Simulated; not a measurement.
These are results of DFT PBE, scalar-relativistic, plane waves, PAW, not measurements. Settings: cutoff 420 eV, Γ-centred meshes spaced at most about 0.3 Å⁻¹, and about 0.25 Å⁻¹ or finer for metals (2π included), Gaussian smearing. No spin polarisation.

All energies are static (0 K, no zero-point motion).

Compare these two cells of AlCl5, each relaxed at this level.

A.

```cif
data_structure
_symmetry_space_group_name_H-M 'R-3m:H'
_symmetry_Int_Tables_number 166
_cell_length_a 6.7916
_cell_length_b 6.7916
_cell_length_c 9.7924
_cell_angle_alpha 90.000
_cell_angle_beta 90.000
_cell_angle_gamma 120.000
_cell_volume 391.17
loop_
_atom_site_label
_atom_site_type_symbol
_atom_site_symmetry_multiplicity
_atom_site_Wyckoff_symbol
_atom_site_fract_x
_atom_site_fract_y
_atom_site_fract_z
_atom_site_occupancy
Al1 Al 3 b 0.33333 0.66667 0.16667 1
Cl1 Cl 9 e 0.16667 0.33333 0.33333 1
Cl2 Cl 6 c 0.33333 0.66667 0.76724 1
```

B.

```cif
data_structure
_symmetry_space_group_name_H-M 'P-62m'
_symmetry_Int_Tables_number 189
_cell_length_a 9.3495
_cell_length_b 9.3495
_cell_length_c 2.9199
_cell_angle_alpha 90.000
_cell_angle_beta 90.000
_cell_angle_gamma 120.000
_cell_volume 221.04
loop_
_atom_site_label
_atom_site_type_symbol
_atom_site_symmetry_multiplicity
_atom_site_Wyckoff_symbol
_atom_site_fract_x
_atom_site_fract_y
_atom_site_fract_z
_atom_site_occupancy
Al1 Al 1 a 0.00000 0.00000 0.00000 1
Cl1 Cl 3 g 0.80634 0.00000 0.50000 1
Cl2 Cl 2 c 0.33333 0.66667 0.00000 1
```

Question: Which form is favoured at zero pressure, and by what margin per atom?

Answer: B is lower, by 95 meV/atom. A has space group R-3m (No. 166), 21.7 Å³/atom and no gap on its mesh; B has space group P-62m (No. 189), 36.8 Å³/atom and no gap. A holds Cl–Cl pairs (shortest 1.97 Å); in B the shortest Cl–Cl distance is 2.92 Å. In A, around Al lie 6 Cl at 2.55 Å; Cl on a site of symmetry 2/m has 2 Al at 2.55 Å; around Cl on a site of symmetry 3m lies 1 Cl at 1.97 Å. In B, Al is surrounded by 6 Cl at 2.33 Å and 2 Al at 2.92 Å; Cl on a site of symmetry m2m is surrounded by 2 Al at 2.33 Å; Cl on a site of symmetry -6 has 2 Cl at 2.92 Å (long contacts). Both come from invented guesses.

No dispersion correction is applied, so the spacing and binding between layers, chains or molecules are poorly described (P-62m), and this can change margins and order among such cells. A magnetic state wasn't ruled out in cells without spin, among them R-3m, P-62m. Cells relaxed within their symmetry can be saddle points.
